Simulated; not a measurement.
Level of theory: DFT PBE, scalar-relativistic, plane waves, PAW. Cutoff 420 eV, Γ-centred 6×6×6 mesh (6-atom cell), Gaussian smearing of 0.02 eV, no spin polarisation.

Formation energies are uncorrected and count from the elements' standard states at the same level.

**Question.** Give a relaxed trial structure of a tetragonal wide-gap insulator that holds Ge and 2 more elements, with a gap near 4.6 eV, a formation energy near −2.18 eV/atom and a density near 2.88 g/cm³, in a cell of 6 atoms. Its symmetry should be I-4 (No. 82).

**Answer.** SiGeO4, space group I-4 (No. 82). Si is surrounded by 4 O at 1.64 Å; around Ge lie 4 O at 1.76 Å; O is surrounded by 1 Si at 1.64 Å and 1 Ge at 1.76 Å.

```xyz
6
Lattice="-2.5182 2.5182 3.7504 2.5182 -2.5182 3.7504 2.5182 2.5182 -3.7504" Properties=species:S:1:pos:R:3 pbc="T T T"
Si    0.0000    0.0000    0.0000
Ge    2.5182    0.0000    1.8752
O     1.8735    1.3142    2.8482
O     3.8324    0.6447    0.9022
O     0.6447    1.2040   -0.9022
O    -1.3142    1.8735    4.6526
```

| Property | Result |
| --- | --- |
| Volume per atom | 15.85 Å³ |
| Density | 2.88 g/cm³ |
| Energy over the elements | −2.176 eV/atom |
| Gap on the 6×6×6 mesh of the 6-atom cell | 4.62 eV |

It was reached by relaxing an invented guess, and it needn't be the stable form of this composition. Other answers may fit too; this one was computed.

Kohn–Sham gaps at this level usually fall short of measured ones. A later test with randomly moved atoms came back to the same energy, though modes that don't fit the test's cell weren't probed.

Wall-clock times with 6 atoms in the input, where recorded: PBE single point, 14 s; PBE cell relaxation (2 runs), 73 s to 2.8 min each. They ran on one thread of Intel Xeon at 2.5 GHz (Skylake/Cascade Lake). Launch command: `dft run input.yaml --threads 1 --pin off --max-ram 2560MiB --backend cpu --events-out ev --progress --plain --runs-dir out`. This isn't a like-for-like benchmark. The hosts were shared, so the times are rough. The program was a development build.
